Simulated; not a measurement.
All numbers below come from an electronic-structure code, DFT PBE, scalar-relativistic, plane waves, PAW. All cells share a 420 eV cutoff and Γ-centred k meshes spaced at most about 0.3 Å⁻¹ (about 0.25 or finer for metals, 2π included). No spin polarisation in the final relaxations.

Temperature and zero-point effects are left out.

Compare these two cells of GeSb₂O, each relaxed at this level.

A.

```yaml
crystal:
  lattice:
    - [3.78595, 0.00000, 0.00000]
    - [0.00000, 3.38292, 3.47482]
    - [0.00000, -3.38292, 3.47482]
  atoms:
    - { symbol: Ge, position: [0.00000, 0.94045, 0.94045] }
    - { symbol: Sb, position: [0.50000, 0.97611, 0.46820] }
    - { symbol: Sb, position: [0.50000, 0.46820, 0.97611] }
    - { symbol: O, position: [0.50000, 0.40025, 0.40025] }
```

B.

```yaml
crystal:
  lattice:
    - [5.16492, 0.00000, 0.00000]
    - [-2.58246, 4.47295, 0.00000]
    - [0.00000, 0.00000, 3.99827]
  atoms:
    - { symbol: Ge, position: [0.00000, 0.00000, 0.50000] }
    - { symbol: Sb, position: [0.33333, 0.66667, 0.00000] }
    - { symbol: Sb, position: [0.66667, 0.33333, 0.00000] }
    - { symbol: O, position: [0.00000, 0.00000, 0.00000] }
```

Question: Which would you expect to be lower, and how large is the difference?

Answer: A is lower, by 0.34 eV/atom. A has space group Amm2 (No. 38), 22.3 Å³/atom and no gap on its mesh; B has space group P6/mmm (No. 191), 23.1 Å³/atom and no gap. B holds Sb–Sb nets (shortest 2.98 Å); in A the shortest Sb–Sb distance is 3.33 Å, near bonding range too. In A, Ge has 4 Sb at 2.97 Å and 4 Sb at 3.19 Å; Sb is surrounded by 1 O at 2.07 Å, 1 O at 2.82 Å, 2 Ge at 2.97 Å and 2 Ge at 3.19 Å; O is surrounded by 2 Sb at 2.07 Å. In B, Ge is surrounded by 2 O at 2.00 Å; Sb is surrounded by 3 O at 2.98 Å and 3 Sb at 2.98 Å; around O lie 2 Ge at 2.00 Å and 6 Sb at 2.98 Å. Both come from invented guesses.

Weakly bound directions are ill-defined at this level, which has no dispersion term (P6/mmm), and this can change margins and order among such cells. These runs have no spin–orbit coupling, which can matter for Sb. Cells relaxed within their symmetry can be saddle points.

Run times: of two of the runs behind this (PBE cell relaxation; inputs of 4 atoms), the shorter took 2.8 min of wall time and the longer 8.5 min, on one thread of Intel Xeon at 2.7 GHz. Launch command: `dft run input.yaml --threads 1 --pin off --max-ram 2560MiB --backend cpu --events-out ev --progress --plain --runs-dir out`. The hosts were shared, so the times are rough. The program was a development build.
